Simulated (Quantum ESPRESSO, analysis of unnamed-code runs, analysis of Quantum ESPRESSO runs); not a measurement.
**Local vibrational mode of the U centre (hydride ion on a halide site) in NaI (LDA) (Quantum ESPRESSO)**

Aim: the local vibrational mode of the U centre (hydride ion on a halide site) in NaI, to be set beside the measurement. Set-up: LDA, GBRV 1.5 LDA, 32-site cell, LDA lattice, k: 2x2x2 shifted. The model is a cell of 32 host atoms with 1 I taken out and 1 H put in. The frequencies come from force constants among the defect atom and its neighbours, with the masses of the isotopes named. A local or semilocal functional is the cheapest first rung.

What was measured. Threefold local mode of H-: 426.8 cm⁻¹, by infrared absorption (4.2-77 K) (quoted in “Electronic Absorption and Internal and External Vibrational Data of Atomic and Molecular Ions Doped in Alkali Halide Crystals (NSRDS-NBS 52)”, 1974, S. C. Jain, A. V. R. Warrier, S. K. Agarwal, quoting earlier work (1969)). Threefold local mode of D-: 318.5 cm⁻¹, by infrared absorption (4.2-77 K) (quoted in “Electronic Absorption and Internal and External Vibrational Data of Atomic and Molecular Ions Doped in Alkali Halide Crystals (NSRDS-NBS 52)”, 1974, S. C. Jain, A. V. R. Warrier, S. K. Agarwal, quoting earlier work (1969)).

Main program and level: Quantum ESPRESSO 7.5; Quantum ESPRESSO plane-wave DFT, LDA, GBRV 1.5 LDA potentials; relaxation of all atoms of a defect supercell.

## (1) Starting point

The cell holds 32 atoms: 16 Na, 15 I and 1 H. Cell: a = 10.848 Å, b = 10.848 Å, c = 10.848 Å, α = 109.5°, β = 109.5°, γ = 109.5°. It derives from NaI (space group Fm-3m). Nearest the centre at fractional (0.500, 0.500, 0.500): H27 at 0.00 Å, Na7 at 3.13 Å, Na10 at 3.13 Å, Na12 at 3.13 Å, Na6 at 3.13 Å, Na16 at 3.13 Å, Na15 at 3.13 Å, I22 at 4.43 Å.

The host's primitive cell comes from a first run (Quantum ESPRESSO plane-wave DFT, LDA, GBRV 1.5 LDA potentials; relaxation of cell and atoms of a defect-free cell): vectors of 4.429, 4.429 and 4.429 Å. That is 30.71 Å³ an atom, 9.4 % under the diffraction cell's volume. The supercell is built on it.

## (2) Relaxation, charge 0

Every later number rests on the structure around the defect, so the atoms are relaxed at the host's lattice first.

Contents of pw.in:

```
&CONTROL
  calculation = 'relax'
  prefix = 'pwscf'
  outdir = './tmp'
  pseudo_dir = './pseudo'
  tprnfor = .true.
  disk_io = 'low'
  nstep = 70
  forc_conv_thr = 0.00039
  etot_conv_thr = 0.0001
/
&SYSTEM
  ibrav = 0
  nat = 32
  ntyp = 3
  ecutwfc = 45
  ecutrho = 360
  nbnd = 129
  occupations = 'smearing'
  smearing = 'fd'
  degauss = 0.00073499
/
&ELECTRONS
  conv_thr = 3d-08
  electron_maxstep = 100
  mixing_beta = 0.5
/
&IONS
  ion_dynamics = 'bfgs'
/
ATOMIC_SPECIES
Na    22.9898 na_lda_v1.5.uspp.F.UPF
I    126.9045 i_lda_v1.uspp.F.UPF
H      1.0080 h_lda_v1.4.uspp.F.UPF
CELL_PARAMETERS angstrom
  -6.2633362693    6.2633362693    6.2633362693
   6.2633362693   -6.2633362693    6.2633362693
   6.2633362693    6.2633362693   -6.2633362693
ATOMIC_POSITIONS crystal
Na     0.0000000000    0.0000000000    0.0000000000
Na     0.0000000000    0.2500000000    0.7500000000
Na     0.0000000000    0.5000000000    0.5000000000
Na     0.0000000000    0.7500000000    0.2500000000
Na     0.2500000000    0.0000000000    0.7500000000
Na     0.2500000000    0.2500000000    0.5000000000
Na     0.2500000000    0.5000000000    0.2500000000
Na     0.2500000000    0.7500000000    0.0000000000
Na     0.5000000000    0.0000000000    0.5000000000
Na     0.5000000000    0.2500000000    0.2500000000
Na     0.5000000000    0.5000000000    0.0000000000
Na     0.5000000000    0.7500000000    0.7500000000
Na     0.7500000000    0.0000000000    0.2500000000
Na     0.7500000000    0.2500000000    0.0000000000
Na     0.7500000000    0.5000000000    0.7500000000
Na     0.7500000000    0.7500000000    0.5000000000
I      0.0000000000    0.0000000000    0.5000000000
I      0.0000000000    0.2500000000    0.2500000000
I      0.0000000000    0.5000000000    0.0000000000
I      0.0000000000    0.7500000000    0.7500000000
I      0.2500000000    0.0000000000    0.2500000000
I      0.2500000000    0.2500000000    0.0000000000
I      0.2500000000    0.5000000000    0.7500000000
I      0.2500000000    0.7500000000    0.5000000000
I      0.5000000000    0.0000000000    0.0000000000
I      0.5000000000    0.2500000000    0.7500000000
H      0.5000000000    0.5000000000    0.5000000000
I      0.5000000000    0.7500000000    0.2500000000
I      0.7500000000    0.0000000000    0.7500000000
I      0.7500000000    0.2500000000    0.5000000000
I      0.7500000000    0.5000000000    0.2500000000
I      0.7500000000    0.7500000000    0.0000000000
K_POINTS automatic
2 2 2 1 1 1
```

The run is started by

```sh
OMP_NUM_THREADS=1 mpirun -n 4 pw.x -nk 2 -in pw.in > pw.out
```

The log of the run:

```text
This program is part of the open-source Quantum ESPRESSO suite
     for quantum simulation of materials; please cite
         "P. Giannozzi et al., J. Phys.:Condens. Matter 21 395502 (2009);
         "P. Giannozzi et al., J. Phys.:Condens. Matter 29 465901 (2017);
         "P. Giannozzi et al., J. Chem. Phys. 152 154105 (2020);
          URL
     in publications or presentations arising from this work. More details at

     Message from routine setup:
     using ibrav=0 with symmetry is DISCOURAGED, use correct ibrav instead

     K-points division:     npool     =       2
     Subspace diagonalization in iterative solution of the eigenvalue problem:
     a serial algorithm will be used

     --------------------
     sticks:   dense  smooth     PW     G-vecs:    dense   smooth      PW
     Min        5671    2838    755               382529   135317   18678
     Max        5672    2839    756               382530   135318   18681
     Sum       11343    5677   1511               765059   270635   37359

     Using Slab Decomposition

     bravais-lattice index     =            0
     lattice parameter (alat)  =      20.5005  a.u.
     unit-cell volume          =    6632.4469 (a.u.)^3
     number of atoms/cell      =           32
     number of atomic types    =            3
     number of electrons       =       250.00
     number of Kohn-Sham states=          129
     kinetic-energy cutoff     =      45.0000  Ry
     charge density cutoff     =     360.0000  Ry
     scf convergence threshold =      3.0E-08
     mixing beta               =       0.5000
     number of iterations used =            8  plain     mixing
     energy convergence thresh.=      1.0E-04
     force convergence thresh. =      3.9E-04
     Exchange-correlation=  SLA  PZ   NOGX NOGC
                           (   1   1   0   0   0   0   0)
     nstep                     =           70

     celldm(1)=  20.500536  celldm(2)=   0.000000  celldm(3)=   0.000000
     celldm(4)=   0.000000  celldm(5)=   0.000000  celldm(6)=   0.000000

     crystal axes: (cart. coord. in units of alat)
               a(1) = (  -0.577350   0.577350   0.577350 )
               a(2) = (   0.577350  -0.577350   0.577350 )
               a(3) = (   0.577350   0.577350  -0.577350 )

     reciprocal axes: (cart. coord. in units 2 pi/alat)
               b(1) = ( -0.000000  0.866025  0.866025 )
               b(2) = (  0.866025 -0.000000  0.866025 )
               b(3) = (  0.866025  0.866025  0.000000 )

     PseudoPot. # 1 for Na read from file:
     na_lda_v1.5.uspp.F.UPF
     Pseudo is Ultrasoft, Zval =  9.0
     Generated by new atomic code, or converted to UPF format
     Using radial grid of  819 points,  5 beta functions with:
                l(1) =   0
                l(2) =   0
                l(3) =   1
                l(4) =   1
                l(5) =   2
     Q(r) pseudized with  8 coefficients,  rinner =    1.250   1.250   1.250
                                                       1.250   1.250

     PseudoPot. # 2 for I  read from file:
     i_lda_v1.uspp.F.UPF
     Pseudo is Ultrasoft + core correction, Zval =  7.0
     Generated by new atomic code, or converted to UPF format
     Using radial grid of  893 points,  6 beta functions with:
                l(1) =   0
                l(2) =   0
                l(3) =   1
                l(4) =   1
                l(5) =   2
                l(6) =   2
     Q(r) pseudized with  8 coefficients,  rinner =    1.500   1.500   1.500
                                                       1.500   1.500

     PseudoPot. # 3 for H  read from file:
     h_lda_v1.4.uspp.F.UPF
     Pseudo is Ultrasoft, Zval =  1.0
     Generated by new atomic code, or converted to UPF format
     Using radial grid of  615 points,  2 beta functions with:
                l(1) =   0
                l(2) =   0
     Q(r) pseudized with  8 coefficients,  rinner =    0.700

     atomic species   valence    mass     pseudopotential
     Na                9.00    22.98980     Na( 1.00)
     I                 7.00   126.90450     I ( 1.00)
     H                 1.00     1.00800     H ( 1.00)

     48 Sym. Ops., with inversion, found (36 have fractional translation)

   Cartesian axes

     site n.     atom                  positions (alat units)
         1        Na     tau(   1) = (   0.0000000   0.0000000   0.0000000  )
         2        Na     tau(   2) = (   0.5773503   0.2886751  -0.2886751  )
         3        Na     tau(   3) = (   0.5773503   0.0000000   0.0000000  )
         4        Na     tau(   4) = (   0.5773503  -0.2886751   0.2886751  )
         5        Na     tau(   5) = (   0.2886751   0.5773503  -0.2886751  )
         6        Na     tau(   6) = (   0.2886751   0.2886751   0.0000000  )
         7        Na     tau(   7) = (   0.2886751   0.0000000   0.2886751  )
         8        Na     tau(   8) = (   0.2886751  -0.2886751   0.5773503  )
         9        Na     tau(   9) = (   0.0000000   0.5773503   0.0000000  )
        10        Na     tau(  10) = (   0.0000000   0.2886751   0.2886751  )
        11        Na     tau(  11) = (   0.0000000   0.0000000   0.5773503  )
        12        Na     tau(  12) = (   0.5773503   0.2886751   0.2886751  )
        13        Na     tau(  13) = (  -0.2886751   0.5773503   0.2886751  )
        14        Na     tau(  14) = (  -0.2886751   0.2886751   0.5773503  )
        15        Na     tau(  15) = (   0.2886751   0.5773503   0.2886751  )
        16        Na     tau(  16) = (   0.2886751   0.2886751   0.5773503  )
        17        I      tau(  17) = (   0.2886751   0.2886751  -0.2886751  )
        18        I      tau(  18) = (   0.2886751   0.0000000   0.0000000  )
        19        I      tau(  19) = (   0.2886751  -0.2886751   0.2886751  )
        20        I      tau(  20) = (   0.8660254   0.0000000   0.0000000  )
        21        I      tau(  21) = (   0.0000000   0.2886751   0.0000000  )
        22        I      tau(  22) = (   0.0000000   0.0000000   0.2886751  )
        23        I      tau(  23) = (   0.5773503   0.2886751   0.0000000  )
        24        I      tau(  24) = (   0.5773503   0.0000000   0.2886751  )
        25        I      tau(  25) = (  -0.2886751   0.2886751   0.2886751  )
        26        I      tau(  26) = (   0.2886751   0.5773503   0.0000000  )
        27        H      tau(  27) = (   0.2886751   0.2886751   0.2886751  )
        28        I      tau(  28) = (   0.2886751   0.0000000   0.5773503  )
        29        I      tau(  29) = (   0.0000000   0.8660254   0.0000000  )
[...]
Davidson diagonalization with overlap
     ethr =  1.51E-09,  avg # of iterations =  4.0

     total energy              =   -2496.39465231 Ry
     estimated scf accuracy    <       0.00000256 Ry

     iteration #  2     ecut=    45.00 Ry     beta= 0.50
     Davidson diagonalization with overlap
     ethr =  1.02E-09,  avg # of iterations =  4.5

     total energy              =   -2496.39465287 Ry
     estimated scf accuracy    <       0.00000051 Ry

[... 72 further cycles ...]
     iteration #  5     ecut=    45.00 Ry     beta= 0.50
     Davidson diagonalization with overlap
     ethr =  2.50E-11,  avg # of iterations =  2.0

     total energy              =   -2496.41142146 Ry
     estimated scf accuracy    <          4.9E-10 Ry

     iteration #  6     ecut=    45.00 Ry     beta= 0.50
     Davidson diagonalization with overlap
     ethr =  1.95E-13,  avg # of iterations =  5.5

     total energy              =   -2496.41142146 Ry
     estimated scf accuracy    <          1.1E-09 Ry

     iteration #  7     ecut=    45.00 Ry     beta= 0.50
     Davidson diagonalization with overlap
     ethr =  1.95E-13,  avg # of iterations =  3.0

     End of self-consistent calculation

          k = 0.4330 0.4330 0.4330 ( 33756 PWs)   bands (ev):

[...]
6.9821

          k = 0.0000 0.0000 0.4330 ( 33825 PWs)   bands (ev):

[...]
6.7780

     the Fermi energy is     3.6361 ev

!    total energy              =   -2496.41142146 Ry
     estimated scf accuracy    <          4.6E-12 Ry
     smearing contrib. (-TS)   =       0.00000000 Ry
     internal energy E=F+TS    =   -2496.41142146 Ry

     The total energy is F=E-TS. E is the sum of the following terms:
     one-electron contribution =   -1334.66599595 Ry
     hartree contribution      =     734.62211669 Ry
     xc contribution           =    -936.66269171 Ry
     ewald contribution        =    -959.70485049 Ry

     convergence has been achieved in   7 iterations

     Forces acting on atoms (cartesian axes, Ry/au):

[...]
Total force =     0.002497     Total SCF correction =     0.000003
     Energy error            =      8.9E-05 Ry
     Gradient error          =      5.0E-04 Ry/Bohr

     number of scf cycles    =  15
     number of bfgs steps    =  14

     energy             old  =   -2496.4113328167 Ry
     energy             new  =   -2496.4114214600 Ry

     CASE: energy            _new < energy            _old

     new trust radius        =       0.0114851346 bohr
     new conv_thr            =       0.0000000003 Ry

ATOMIC_POSITIONS (crystal)
[...]
NEW-OLD atomic charge density approx. for the potential

     Check: negative core charge=   -0.000001

     Self-consistent Calculation

     iteration #  1     ecut=    45.00 Ry     beta= 0.50
     Davidson diagonalization with overlap
     ethr =  1.00E-06,  avg # of iterations =  3.0

     Threshold (ethr) on eigenvalues was too large:
     Diagonalizing with lowered threshold

     Davidson diagonalization with overlap
     ethr =  9.25E-09,  avg # of iterations =  5.0

     total energy              =   -2496.41145849 Ry
     estimated scf accuracy    <       0.00004794 Ry

     iteration #  2     ecut=    45.00 Ry     beta= 0.50
     Davidson diagonalization with overlap
     ethr =  1.92E-08,  avg # of iterations =  2.0

     total energy              =   -2496.41147295 Ry
     estimated scf accuracy    <       0.00001372 Ry

     iteration #  3     ecut=    45.00 Ry     beta= 0.50
     Davidson diagonalization with overlap
     ethr =  5.49E-09,  avg # of iterations =  2.0

     total energy              =   -2496.41147540 Ry
     estimated scf accuracy    <       0.00000023 Ry

     iteration #  4     ecut=    45.00 Ry     beta= 0.50
     Davidson diagonalization with overlap
     ethr =  9.23E-11,  avg # of iterations =  4.0

     total energy              =   -2496.41147546 Ry
     estimated scf accuracy    <       0.00000016 Ry

     iteration #  5     ecut=    45.00 Ry     beta= 0.50
     Davidson diagonalization with overlap
     ethr =  6.36E-11,  avg # of iterations =  2.0

     total energy              =   -2496.41147549 Ry
     estimated scf accuracy    <          1.5E-09 Ry

     iteration #  6     ecut=    45.00 Ry     beta= 0.50
     Davidson diagonalization with overlap
     ethr =  5.85E-13,  avg # of iterations =  5.5

     total energy              =   -2496.41147549 Ry
     estimated scf accuracy    <          2.2E-09 Ry

     iteration #  7     ecut=    45.00 Ry     beta= 0.50
     Davidson diagonalization with overlap
     ethr =  5.85E-13,  avg # of iterations =  3.0

     End of self-consistent calculation

          k = 0.4330 0.4330 0.4330 ( 33756 PWs)   bands (ev):

[...]
6.9762

          k = 0.0000 0.0000 0.4330 ( 33825 PWs)   bands (ev):

[...]
-9.3355  -9.1682  -9.1682  -9.0984  -9.0893  -9.0584  -9.0580  -9.0580
    -9.0046  -8.9734  -8.9734  -8.9453  -8.7802  -8.7693  -8.7512  -0.4575
    -0.3898  -0.2792  -0.2792  -0.0898  -0.0869  -0.0869   0.0087   0.0087
     0.0165   0.0742   0.2787   0.3218   0.3487   0.3801   0.3801   0.4178
     0.5718   0.5718   0.8618   0.8618   0.9120   1.0639   1.1604   1.2114
     1.2114   1.2364   1.2390   1.2570   1.2587   1.2587   1.2833   1.3202
     1.3535   1.3535   1.5038   1.5038   1.5741   1.5798   1.6521   1.6521
     1.6674   1.6787   1.8627   1.8627   2.2041   6.1809   6.7321   6.7342
     6.7765

     the Fermi energy is     3.6311 ev

!    total energy              =   -2496.41147549 Ry
     estimated scf accuracy    <          4.3E-11 Ry
     smearing contrib. (-TS)   =       0.00000000 Ry
     internal energy E=F+TS    =   -2496.41147549 Ry

     The total energy is F=E-TS. E is the sum of the following terms:
     one-electron contribution =   -1334.71211765 Ry
     hartree contribution      =     734.64464686 Ry
     xc contribution           =    -936.66335624 Ry
     ewald contribution        =    -959.68064846 Ry

     convergence has been achieved in   7 iterations

     Forces acting on atoms (cartesian axes, Ry/au):

[...]
atom   25 type  2   force =     0.00000000   -0.00000000   -0.00000000
     atom   26 type  2   force =    -0.00000000   -0.00005232    0.00005232
     atom   27 type  3   force =     0.00000000   -0.00000000    0.00000000
     atom   28 type  2   force =    -0.00000000    0.00005232   -0.00005232
     atom   29 type  2   force =    -0.00005232    0.00000000   -0.00005232
     atom   30 type  2   force =     0.00005232   -0.00005232   -0.00000000
     atom   31 type  2   force =     0.00005232    0.00000000   -0.00005232
     atom   32 type  2   force =    -0.00005232   -0.00005232   -0.00000000

     Total force =     0.000260     Total SCF correction =     0.000010
     Energy error            =      5.4E-05 Ry
     Gradient error          =      5.2E-05 Ry/Bohr

     bfgs converged in  16 scf cycles and  15 bfgs steps
     (criteria: energy <  1.0E-04 Ry, force <  3.9E-04 Ry/Bohr)

     End of BFGS Geometry Optimization

     Final energy             =   -2496.4114754874 Ry

     File ./tmp/pwscf.bfgs deleted, as requested
Begin final coordinates

ATOMIC_POSITIONS (crystal)
[...]
I                0.5000000000        0.0000000000       -0.0000000000
I                0.5000000000        0.2522691140        0.7477308860
H                0.5000000000        0.5000000000        0.5000000000
I                0.5000000000        0.7477308860        0.2522691140
I                0.7477308860       -0.0045382281        0.7477308860
I                0.7477308860        0.2522691140        0.5000000000
I                0.7477308860        0.5000000000        0.2522691140
I                0.7477308860        0.7477308860       -0.0045382281
End final coordinates

=------------------------------------------------------------------------------=
   JOB DONE.
=------------------------------------------------------------------------------=
```

The job ended after 26 min (4 MPI ranks of Arm Neoverse V1, shared host; peak memory 3.9 GiB).

[end of part 1 of 2]

[Logs are printed without paths, hosts, clocks, repeated set-up lines and the standing remarks that a program may print on its own settings, such as how far it seeks lower states.]

[Hosts, paths, dates, database ids (printed as entryN), source tags and the programs' standing remarks are cut or masked in the printed files.]

[For some hosts the program warned that the k-mesh of the response run may be too coarse for force constants and the static dielectric constant; such warnings are not shown here.]
